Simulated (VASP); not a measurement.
The system is CoCl2.

```
Co Cl
1.0
     0.00000    3.06186    3.06186
     3.06186    0.00000    3.06186
     3.06186    3.06186    0.00000
Co Cl
1 2
Direct
  0.00000 0.00000 0.00000
  0.25000 0.25000 0.25000
  0.75000 0.75000 0.75000
```

The cell comes from a database or a generator and needn't be the stable form of this composition.

Base run:

| Item | Value |
| --- | --- |
| Program | VASP 6.6.1 |
| Functional | LDA |
| Potentials or basis | VASP PAW LDA potentials, release 64 (Co, Cl) |
| Cutoff | 520 eV |
| k mesh | 5 × 5 × 5 |
| Occupations | gaussian, width 0.05 eV |
| Spin | collinear spin, ferromagnetic start |
| Starting moments | [2.0, 0.0, 0.0] μB |
| Hubbard terms | Co d U = 3 eV |

Its results: band gap on the k mesh 1.43 eV, direct; pressure -5.7 GPa; net moment 3.00 μB per cell; site moments Co +2.58; Cl +0.16 μB.

Problem. The run is repeated on the same cell with these changes: hubbard terms from Co d U = 3 eV to Co d U = 7 eV. What comes out?

Solution. Band gap on the k mesh 2.53 eV, direct; pressure -3.8 GPa; net moment 3.00 μB per cell; site moments Co +2.77; Cl +0.09 μB.

Caveats: an odd mesh through Γ misses points on the zone boundary, where band edges often lie; a cell with one magnetic atom can't hold antiferromagnetic order, which such compounds often take.

Run times: of two timed runs behind this (LDA+U single point; inputs of 3 atoms), the shorter took 47 s of wall time and the longer 58 s, on one MPI rank of AMD EPYC 7571. Launch command: `mpirun -np 1 vasp_std > vasp.out`. The hosts were shared, so the times are rough.
